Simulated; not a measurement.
YbI2: frozen-core PAW against all-electron methods

```
Yb I
1.0
     4.50083    0.00000    0.00000
    -2.25041    3.89783    0.00000
     0.00000    0.00000    7.87211
Yb I
1 2
Cartesian
  0.0000 0.0000 0.0000
  0.0000 2.5986 1.7848
  2.2504 1.2993 6.0873
```

Atom numbers follow the list: Yb1, I2, I3.

The cell was built from the CdI2 type and relaxed in the same program, and has space group P-3m1; it needn't be a known or the stable phase.

Semilocal functionals without a Hubbard term describe localised f shells poorly; where the shell is localised, the real material differs.

No spin–orbit coupling, which matters for the heavy atoms here.

All numbers are computed: DFT, PBE, PAW with the program's default frozen-core files, scalar-relativistic; DFT, PBE, all-electron LAPW, scalar-relativistic.

For PAW: a Γ-centred 9×9×5 k mesh, Fermi–Dirac smearing of 0.05 eV, cutoff 420 eV, no spin polarisation. LAPW targets a basis error of 0.5 meV/atom. The runs share mesh, smearing and spin set-up. Plane-wave (PAW) pressures include the program's estimate of the Pulay term.

Stress and pressure are positive in compression.

Levels count from the top of the valence band.

PAW results:

```json
{"quantity": "pressure (GPa)", "PAW": "0.01"}
{"quantity": "band gap (eV)", "PAW": "0.952"}
{"quantity": "highest filled level at L (eV)", "PAW": "-0.029"}
{"quantity": "lowest empty level at L (eV)", "PAW": "0.995"}
{"quantity": "highest filled level at H (eV)", "PAW": "-0.067"}
{"quantity": "lowest empty level at H (eV)", "PAW": "2.543"}
{"quantity": "highest filled level at K (eV)", "PAW": "-0.067"}
{"quantity": "lowest empty level at K (eV)", "PAW": "2.217"}
```

(1) What does LAPW (all electrons) give for the same quantities?

Results:

(1) 
```tsv
quantity	LAPW
pressure (GPa)	0.02
band gap (eV)	0.957
highest filled level at L (eV)	-0.029
lowest empty level at L (eV)	1.000
highest filled level at H (eV)	-0.067
lowest empty level at H (eV)	2.548
highest filled level at K (eV)	-0.067
lowest empty level at K (eV)	2.222
```

Of two timed runs behind this (inputs of 3 atoms), the shorter took 36 s of wall time and the longer 78 s, on one thread (processor not recorded). Launch command: `dft run input.yaml --threads 1 --pin off --max-ram 3072MiB --backend cpu --events-out ev --progress --plain --runs-dir out`. The program was a development build.
